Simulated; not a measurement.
Computed with an electronic-structure code (plane waves, PAW, 420 eV cutoff): PBE+U (U_eff = 6 eV on X's open shell), scalar-relativistic, collinear spin, 4×4×4 k-mesh, Gaussian smearing of 0.05 eV. The datasets are the program's generated set soft_2.

A crystal of composition XCl3, relaxed at this level of theory, gives this pattern between 10° and 80°.

Cu Kα1 powder pattern (kinematic, no thermal factors).
```
2θ (°)  relative intensity
 16.51                 100
 23.43                  32
 28.80                   2
 33.38                  33
 37.45                  51
 41.18                  16
 47.92                  23
 51.03                  26
 54.01                   7
 56.88                   1
 59.65                   8
 62.35                  11
 64.99                   8
 70.10                   3
 72.60                  14
 75.06                   4
 79.90                  10
```

Q: Which lattice and cell does the pattern come from?

A: Cubic, space group Pm-3m (No. 221), a = 5.365 Å, b = 5.365 Å, c = 5.365 Å, α = 90.00°, β = 90.00°, γ = 90.00°. The line positions fix the lattice at most, not the space group, and lines under 1 % of the strongest aren't listed; this is the group of the computed cell.

The calculation on XCl3, where X is one element, gave:

```
Band gap                                     : 3.80 eV
Smallest direct gap                          : 4.18 eV (over both spins)
Magnetic state                               : ferromagnetic
Site spin moments                            : X 6.96 μB
Spin moment of the cell                      : 7.00 μB
Bader charges                                : X 2.09; Cl -0.70 e
f electrons (orthogonalised atomic orbitals) : X 7.05
Bulk modulus (Birch–Murnaghan)               : 35 GPa
Pressure derivative B0′                      : 4.4
Shear modulus (Hill)                         : 15.4 GPa
Young's modulus                              : 40 GPa
Poisson's ratio                              : 0.31
Elastically stable                           : yes
```

Sites: X on 1a, Cl on 3d.

Q: Which element is X?
A. Eu
B. Sm
C. Tb
D. Gd

A: D. X is Gd, so the compound is GdCl3.

This is a trial structure; measured cells of the compound in the Crystallography Open Database are in space group P63/m. The ideal cubic cell shuts out tilts of the octahedra, which such structures often take.

No spin–orbit coupling, a notable omission for heavy elements. The run wasn't fully tested for a lower electronic state. The program warned that the potential is rough where the density is thin (voids or gaps), so long spacings are poorly fixed. Site moments are of spin, integrated over atomic spheres. The moments were started parallel, and the real magnetic order may be another.

Cost: 9 of the runs behind this (inputs of 4 atoms) needed 5.1 to 28 s of wall time each (median 6.5 s), on 2 threads of Arm Neoverse V2. Of these: PBE+U single point (7 runs), 5.1 to 7.6 s each; PBE+U elastic-constant run, 22 s. Launch command: `dft run input.yaml --threads 2 --pin off --max-ram 2662MiB --backend cpu --events-out ev --progress --plain --runs-dir out`. The times give a sense of scale, and aren't a controlled comparison. The hosts were shared, and the program was a development build.
